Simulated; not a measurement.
## LaBi$_{2}$Au, relaxation

The input file (plane waves):

```yaml
crystal:
  lattice:
    - [4.64494604, -0.01891108, -0.02134895]
    - [-0.01891108, 4.60075176, 0.05698162]
    - [-0.04588297, 0.12246877, 9.62760717]
  atoms:
    - { symbol: Bi, position: [0.259826, 0.249811, 0.831621] }
    - { symbol: Bi, position: [0.769027, 0.761842, 0.176867] }
    - { symbol: La, position: [0.752206, 0.756406, 0.763041] }
    - { symbol: La, position: [0.240936, 0.255992, 0.232471] }
    - { symbol: Bi, position: [0.743277, 0.249679, 0.481443] }
    - { symbol: Bi, position: [0.25242, 0.750365, 0.502678] }
    - { symbol: Au, position: [0.728378, 0.24993, 0.015029] }
    - { symbol: Au, position: [0.223259, 0.773386, 0.994331] }
kpoints:
  mp_grid: { grid: [4, 4, 2], shift: [0.0, 0.0, 0.5] }
magnetization:
  spin_polarized: false
scf:
  occupations: { method: fermi_dirac, width: 0.03 }
  lower_state_search: "off"
hamiltonian:
  pseudopotentials: { kind: paw }
  xc: r2scan
basis:
  ecutwfc: 500
  fft_grid_basis: typed
relax:
  max_steps: 60
  cell: { p_target: 0.0 }
  f_tol: 0.03
output:
  forces: true
  stress: true
  eigenvalues: true
  populations: true
  elf: true
  write_potential: true
  volumetric_format: npy
  dos:
    e_range: [-12, 8]
    de: 0.05
    projected: { site_lists: { Au: [Au], Bi: [Bi], La: [La] } }
  bader: false
checkpoint:
  read: saved_state
```

Launch command:

```bash
dft run input.yaml --threads 2 --pin off --max-ram 2560MiB --backend cpu --events-out ev --progress --plain --runs-dir out
```

Origin of the cell: a known structure type with other elements, at an estimated volume, so it need not be a known compound.

The saved state is a converged single point of the same cell.

Steps («new basis» is an SCF on plane waves selected anew at the same cell):

| step | ΔF (meV/atom) | max force component (eV/Å) | P (GPa) | volume (Å³) | SCF iterations | step was |
| --- | --- | --- | --- | --- | --- | --- |
| 1 | 0.0 | 1.288 | 9.80 | 205.70 | 7 | accepted |
| 2 | -102.9 | 0.370 | -1.28 | 229.53 | 10 | accepted |
| 3 | -113.3 | 0.257 | 0.05 | 227.16 | 9 | accepted |
| 4 | -115.4 | 0.078 | -0.16 | 226.62 | 8 | accepted |
| 5 | -116.7 | 0.035 | 0.05 | 225.54 | 8 | accepted |
| 6 | -116.9 | 0.008 | -0.03 | 225.97 | 8 | accepted |
| 7 | -117.0 | 0.002 | -0.01 | 225.89 | 6 | accepted |
| 8 | -117.8 | 0.001 | 0.00 | 225.89 | 9 | new basis |

Step 1, with forces in eV/Å:

```xyz
8
Lattice="4.645 -0.019 -0.021 -0.019 4.601 0.057 -0.046 0.122 9.628" Properties=species:S:1:pos:R:3:forces:R:3 pbc="T T T" step=1
Bi    1.164    1.246    8.015   -0.321    0.973   -1.288
Bi    3.550    3.512    1.730   -0.993   -0.722    0.867
La    3.445    3.559    7.373   -0.060   -0.096   -0.326
La    1.104    1.202    2.248    0.526    0.165    0.289
Bi    3.426    1.194    4.634    0.107    0.072    0.986
Bi    1.135    3.509    4.877   -0.110   -0.054   -0.137
Au    3.378    1.138    0.143    0.254    0.661   -0.547
Au    0.977    3.676    9.612    0.597   -0.999    0.156
```

Step 2, with forces in eV/Å:

```xyz
8
Lattice="4.795 -0.008 -0.005 -0.008 4.763 0.024 -0.012 0.053 10.051" Properties=species:S:1:pos:R:3:forces:R:3 pbc="T T T" step=2
Bi    1.209    1.289    8.246   -0.074   -0.072    0.247
Bi    3.589    3.585    1.857    0.047    0.128   -0.370
La    3.587    3.635    7.649   -0.027    0.072    0.315
La    1.207    1.238    2.381   -0.143   -0.098   -0.233
Bi    3.572    1.214    4.976    0.041    0.012    0.102
Bi    1.186    3.599    5.050   -0.033    0.008    0.005
Au    3.511    1.224    0.096    0.126   -0.045   -0.028
Au    1.093    3.674   10.000    0.061   -0.005   -0.038
```

Step 3, with forces in eV/Å:

```xyz
8
Lattice="4.707 0.002 0.005 0.002 4.724 -0.031 0.010 -0.067 10.217" Properties=species:S:1:pos:R:3:forces:R:3 pbc="T T T" step=3
Bi    1.169    1.170    8.442   -0.011    0.079   -0.131
Bi    3.514    3.550    1.741    0.000   -0.082    0.131
La    3.525    3.509    7.821    0.001   -0.002   -0.257
La    1.158    1.210    2.363    0.000   -0.003    0.255
Bi    3.522    1.170    5.103   -0.005   -0.014   -0.009
Bi    1.171    3.536    5.081   -0.003    0.023    0.009
Au    3.506    1.155   -0.004    0.011    0.089   -0.008
Au    1.169    3.565   10.187    0.006   -0.090    0.009
```

Step 4, with forces in eV/Å:

```xyz
8
Lattice="4.712 0.000 0.001 0.000 4.715 -0.016 0.002 -0.034 10.199" Properties=species:S:1:pos:R:3:forces:R:3 pbc="T T T" step=4
Bi    1.171    1.201    8.404   -0.034    0.002    0.016
Bi    3.523    3.541    1.776   -0.030   -0.004   -0.023
La    3.524    3.536    7.781   -0.004    0.020   -0.062
La    1.162    1.204    2.393    0.003   -0.024    0.078
Bi    3.519    1.180    5.087    0.004   -0.002    0.009
Bi    1.166    3.542    5.089   -0.003    0.016   -0.008
Au    3.501    1.173    0.017    0.035    0.019   -0.031
Au    1.149    3.572   10.164    0.030   -0.027    0.021
```

Step 5, with forces in eV/Å:

```xyz
8
Lattice="4.688 0.000 0.000 -0.001 4.687 -0.010 0.001 -0.023 10.264" Properties=species:S:1:pos:R:3:forces:R:3 pbc="T T T" step=5
Bi    1.158    1.205    8.455   -0.012   -0.020    0.035
Bi    3.503    3.515    1.792   -0.024    0.020   -0.032
La    3.501    3.531    7.809   -0.004    0.011   -0.012
La    1.154    1.190    2.437    0.009   -0.015    0.014
Bi    3.499    1.183    5.122    0.001    0.003    0.009
Bi    1.155    3.530    5.126    0.000    0.003   -0.014
Au    3.491    1.171    0.008    0.012   -0.006   -0.027
Au    1.148    3.551   10.238    0.018    0.003    0.025
```

Step 8, with forces in eV/Å:

```xyz
8
Lattice="4.679 0.000 0.000 0.000 4.679 -0.006 0.001 -0.015 10.317" Properties=species:S:1:pos:R:3:forces:R:3 pbc="T T T" step=8
Bi    1.152    1.199    8.510    0.000    0.000    0.001
Bi    3.492    3.521    1.794    0.000   -0.001   -0.001
La    3.492    3.530    7.843   -0.001   -0.001    0.001
La    1.152    1.190    2.461    0.000    0.001   -0.001
Bi    3.492    1.189    5.154    0.000    0.000    0.000
Bi    1.152    3.530    5.151    0.000    0.000    0.000
Au    3.491    1.179   -0.005    0.000    0.001    0.000
Au    1.153    3.541   10.310    0.000   -0.001   -0.001
```

```yaml
Free_energy_lowered_by: 117.8 meV/atom
Volume_change: 9.81 %
Final_pressure: 0.00 GPa
Relaxation_steps_listed: 8
```

Caveats: no spin-orbit coupling, though heavy elements are present; the k mesh is coarse if the cell is a metal.

Time: 6.4 min on 2 threads of Arm Neoverse V1, with other jobs on the host, peak memory 1.1 GiB, from a saved density.
